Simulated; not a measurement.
CdSiN2 as one 4-atom ordering (R3m) on the zincblende lattice was relaxed with 5 functionals, cell and atoms free, the symmetry of the start kept (meshes: PBE 8×8×8, r2SCAN 8×8×8, PBEsol 8×8×8, LDA 8×8×8, HSE06 6×6×6). Values at 0 K without nuclear motion; spin polarisation is off, and the phase may be a hypothetical one.

The HSE06 result:
```
Cd Si N
1.0
     1.56461    0.90333    5.69510
    -1.56461    0.90333    5.69510
     0.00000   -1.80665    5.69510
Cd Si N
1 1 2
Cartesian
  1.5646 0.9033 5.6474
  0.0000 0.0000 8.4092
  0.0000 0.0000 6.7921
  0.0000 0.0000 14.7457
```

It is trigonal, R3m (No. 160); conventional cell a = 3.129 Å, c = 17.085 Å, 12.07 Å³ an atom. Around Cd lie 4 N at 2.14–2.29 Å; around Si lie 4 N at 1.62–1.92 Å; around N lie 1 Si at 1.62 Å and 3 Cd at 2.14 Å; around N lie 3 Si at 1.92 Å and 1 Cd at 2.29 Å.

Question: How does the cell change with r2SCAN?

Answer: a = 3.128 Å, c = 17.175 Å; the volume differs by +0.4 % from HSE06's. Cd is surrounded by 4 N at 2.15–2.30 Å; Si is surrounded by 4 N at 1.62–1.92 Å; N is surrounded by 1 Si at 1.62 Å and 3 Cd at 2.15 Å (further sites aren't listed).

Question: How does the cell change with PBEsol?

Answer: a = 3.126 Å, c = 17.080 Å; the volume differs by -0.2 % from HSE06's. Cd has 4 N at 2.14–2.27 Å; Si has 4 N at 1.63–1.91 Å; N has 1 Si at 1.63 Å and 3 Cd at 2.14 Å (further sites aren't listed).

Question: Held at the r2SCAN cell, what mean stress do LDA and PBE find, and does its sign point to their own minimum?

Answer: Yes. LDA -5.41 GPa, and its relaxed volume is -3.4 % from r2SCAN's; PBE +4.58 GPa, and its relaxed volume is +2.9 % from r2SCAN's. Compression counts positive, so a positive stress asks for a larger cell.

Wall times with 4 atoms in the input: PBE band structure, 8.3 s; LDA single point, 8.5 s; PBEsol relaxation, 20 s; LDA relaxation, 22 s; r2SCAN relaxation, 33 s; PBE relaxation, 33 s; HSE06 relaxation, 4.3 min. They ran on 2 threads of Arm Neoverse V1. Launch command: `dft run input.yaml --threads 2 --pin off --max-ram 2211MiB --backend cpu --events-out ev --progress --plain --runs-dir out`. Each time covers all that its run computed. The hosts were shared, and the program was a development build.
